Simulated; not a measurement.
# CaReO₃: reading a single point

```xyz
10
Lattice="5.5488 0.0000 0.0000 -2.7744 4.8054 0.0000 -2.7744 1.6018 4.5984" Properties=species:S:1:pos:R:3 pbc="T T T"
Ca    0.0000    0.0000    0.0000
Ca    0.0000    3.2036    2.2992
Re   -2.7744    4.8054    3.0460
Re    2.7744    1.6018    0.7468
O    -0.3479    1.6854    3.9321
O     1.4887    3.6614    3.9321
O    -1.1408    4.2640    3.9321
O     1.1408    1.0604    1.6329
O    -2.4265    3.2872    1.6329
O     1.2857    5.2632    1.6329
```

The numbers come from plane-wave PAW DFT: r2SCAN, no spin polarisation, 500 eV, 7×7×7 Γ-centred k points, fermi-dirac occupations (width 0.1 eV). Nothing was relaxed.

(1) Which element gives electrons and which takes them?

(2) Is there a gap?

(3) What do density and ELF say about some of the short contacts?

(4) Which atom feels the largest force, and which way?

(5) Is it stable against the elements?

Origin: a known structure type with other elements, at an estimated volume, so it need not be a known compound. Caveats: many states at the Fermi level without spin polarisation, so a magnetic state may lie lower; the Fermi level lies in a narrow band between gaps, which spin or distortion may split; correlation that this level lacks may open a gap in such a compound; atoms or cell far from equilibrium.

Results:

(1) Bader charges in e: Ca +1.59, Re +2.14, O -1.24. In the mean Re gives up most and O takes most.

(2) It is a metal, with about 5.4 states/eV a cell as the mean within 0.25 eV of the Fermi level, mostly Re d (70 %) and O p (25 %).

(3) Re–O at 1.94 Å: least valence density 0.96 e/Å³ and ELF 0.24 there. Ca–O at 2.26 Å: least valence density 0.34 e/Å³ and ELF 0.10 there. These are pseudo-fields; inside the PAW spheres they differ from the all-electron ones.

(4) The largest is on Re3 (and as large on other atoms): 3.27 eV/Å, components (0.00, 0.00, -3.27). It makes 117° with the line to a nearest neighbour, O5 at 1.94 Å.

(5) -2.06 eV an atom against the elements' usual phases (free molecules for gases, crystals otherwise, with no correction for O₂ or N₂), so it is bound against them; other compounds may still compete. Relaxing would lower it.

Time and hardware: the run behind this (10 atoms in its input) took 3 min of wall time on one thread (processor not recorded). The command was `dft run input.yaml --threads 1 --pin off --max-ram 2560MiB --backend cpu --events-out ev --progress --plain --runs-dir out`. The program was a development build.
